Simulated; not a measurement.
Theory: DFT PBE, scalar-relativistic, plane waves, PAW. Settings: cutoff 420 eV, Γ-centred meshes spaced at most about 0.3 Å⁻¹, and about 0.25 Å⁻¹ or finer for metals (2π included), Gaussian smearing. No spin polarisation.

Temperature and zero-point effects are left out.

Task: Which of these relaxed structures of Si₃As is the lowest in energy?
A.

Space group I4/mmm (No. 139). a = 4.023 Å, b = 4.023 Å, c = 7.989 Å, α = 90.00°, β = 90.00°, γ = 90.00°
| atom | site | symmetry | x | y | z |
| --- | --- | --- | --- | --- | --- |
| Si | 4d | -4m2 | 0.0000 | 0.5000 | 0.2500 |
| Si | 2b | 4/mmm | 0.5000 | 0.5000 | 0.0000 |
| As | 2a | 4/mmm | 0.0000 | 0.0000 | 0.0000 |

B.

Space group Fm-3m (No. 225). a = 6.333 Å, b = 6.333 Å, c = 6.333 Å, α = 90.00°, β = 90.00°, γ = 90.00°
```json
{"atom": "Si", "site": "8c", "symmetry": "-43m", "x": "0.2500", "y": "0.7500", "z": "0.7500"}
{"atom": "Si", "site": "4b", "symmetry": "m-3m", "x": "0.5000", "y": "0.0000", "z": "0.0000"}
{"atom": "As", "site": "4a", "symmetry": "m-3m", "x": "0.0000", "y": "0.0000", "z": "0.0000"}
```

C.

Space group P6/mmm (No. 191). a = 4.617 Å, b = 4.617 Å, c = 4.890 Å, α = 90.00°, β = 90.00°, γ = 120.00°
```json
{"atom": "Si", "site": "1b", "symmetry": "6/mmm", "x": "0.0000", "y": "0.0000", "z": "0.5000"}
{"atom": "Si", "site": "2c", "symmetry": "-6m2", "x": "0.3333", "y": "0.6667", "z": "0.0000"}
{"atom": "As", "site": "1a", "symmetry": "6/mmm", "x": "0.0000", "y": "0.0000", "z": "0.0000"}
```

D.

Space group P-6m2 (No. 187). a = 3.508 Å, b = 3.508 Å, c = 6.464 Å, α = 90.00°, β = 90.00°, γ = 120.00°
```
atom  site  symmetry       x       y       z
  Si    1b      -6m2  0.0000  0.0000  0.5000
  Si    2i       3m. 0.6667  0.3333  0.7319
  As    1a      -6m2  0.0000  0.0000  0.0000
```

Result: D. The next of these, B, lies 189 meV/atom higher. Forms: D P-6m2; B BiF3 (D0_3) type, Fm-3m; A TiAl3 (D0_22) type, I4/mmm; C Li3N type, P6/mmm. Counting Si atoms around As (those within 1.25 times the shortest such distance or 1.15 times the sum of covalent radii; a plus sign parts nearer from farther groups; the shortest distance is added where it exceeds 1.18 times the sum of covalent radii): D has As 6+2; B has As 8+6 from 2.7 Å; A has As 12 from 2.8 Å; C has As 2+6. D holds Si–Si nets (shortest 2.52 Å) (bonds between like non-metal atoms; other contacts aren't counted). All come from invented guesses. The lowest form computed isn't among them: it has space group Im-3m (No. 229), 17.1 Å³/atom and lies 97 meV/atom below the best shown. Even the lowest of the cells shown lies +0.37 eV/atom against the elements.

In P-6m2, Fm-3m, I4/mmm, P6/mmm an odd number of electrons in the primitive cell allows no gap without spin; a larger cell or a magnetic state could open one. Cells relaxed within their symmetry can be saddle points. Some types were kept out of the candidates beforehand, so the set may lack a known form.
